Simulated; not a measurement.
Level of theory: DFT PBE, scalar-relativistic, plane waves, PAW. All cells share a 420 eV cutoff and Γ-centred k meshes spaced about 0.3 Å⁻¹ or finer (0.25 for metals, 2π included). No spin polarisation.

Temperature and zero-point effects are left out.

Compare these two cells of HfB2N4, each relaxed at this level.

1.

```cif
data_structure
_symmetry_space_group_name_H-M 'P1'
_symmetry_Int_Tables_number 1
_cell_length_a 3.7197
_cell_length_b 4.4791
_cell_length_c 5.2462
_cell_angle_alpha 69.818
_cell_angle_beta 79.478
_cell_angle_gamma 67.199
_cell_volume 75.51
loop_
_atom_site_label
_atom_site_type_symbol
_atom_site_symmetry_multiplicity
_atom_site_Wyckoff_symbol
_atom_site_fract_x
_atom_site_fract_y
_atom_site_fract_z
_atom_site_occupancy
Hf1 Hf 1 a 0.30728 0.38849 0.79515 1
B1 B 1 a 0.50575 0.07562 0.40468 1
B2 B 1 a 0.57158 0.65925 0.16235 1
N1 N 1 a 0.67605 0.60251 0.88557 1
N2 N 1 a 0.39476 0.89165 0.69119 1
N3 N 1 a 0.54159 0.38681 0.39890 1
N4 N 1 a 0.50300 0.99567 0.16215 1
```

2.

```cif
data_structure
_symmetry_space_group_name_H-M 'I-4'
_symmetry_Int_Tables_number 82
_cell_length_a 4.6752
_cell_length_b 4.6752
_cell_length_c 5.7710
_cell_angle_alpha 90.000
_cell_angle_beta 90.000
_cell_angle_gamma 90.000
_cell_volume 126.14
loop_
_atom_site_label
_atom_site_type_symbol
_atom_site_symmetry_multiplicity
_atom_site_Wyckoff_symbol
_atom_site_fract_x
_atom_site_fract_y
_atom_site_fract_z
_atom_site_occupancy
Hf1 Hf 2 a 0.00000 0.00000 0.00000 1
B1 B 2 d 0.50000 0.00000 0.25000 1
B2 B 2 b 0.00000 0.00000 0.50000 1
N1 N 8 g 0.84688 0.24064 0.63409 1
```

**Question.** Which would you expect to be lower, and how large is the difference?

**Answer.** Cell 1 is lower, by 0.32 eV/atom. Cell 1 has space group P1 (No. 1), 10.8 Å³/atom and a gap of 2.70 eV on its mesh; cell 2 has space group I-4 (No. 82), 9.0 Å³/atom and no gap. Counting N atoms around B and Hf (those within 1.25 times the shortest such distance or 1.15 times the sum of covalent radii, 1.27 where that leaves under three; a plus sign parts nearer from farther groups), cell 1 has Hf 6, B 3 and cell 2 has Hf 4+4, B 4. Cell 1 holds N–N pairs (shortest 1.50 Å); in cell 2 the shortest N–N distance is 2.40 Å. The lower one is the more open, so pressure narrows the difference. Both come from trial cells of a structure search.

These runs have no spin–orbit coupling, which can matter for Hf. Kohn–Sham gaps at this level usually fall short of measured ones. With atoms moved at random, cell 1 came back. Cell 2 had no clear such test and can be a saddle point.

Wall time of the runs, where recorded: PBE cell relaxation (2 runs, 7 atoms), 57 s to 2.2 min each on one thread; PBE phonon run, 16 min on 3 threads. They ran on AMD EPYC 9R45 (Zen 5). Launch command of the longest: `dft run input.yaml --threads 3 --pin off --max-ram 7680MiB --backend cpu --events-out ev --progress --plain --runs-dir out`. This isn't a like-for-like benchmark. The hosts were shared, so the times are rough. The program was a development build.
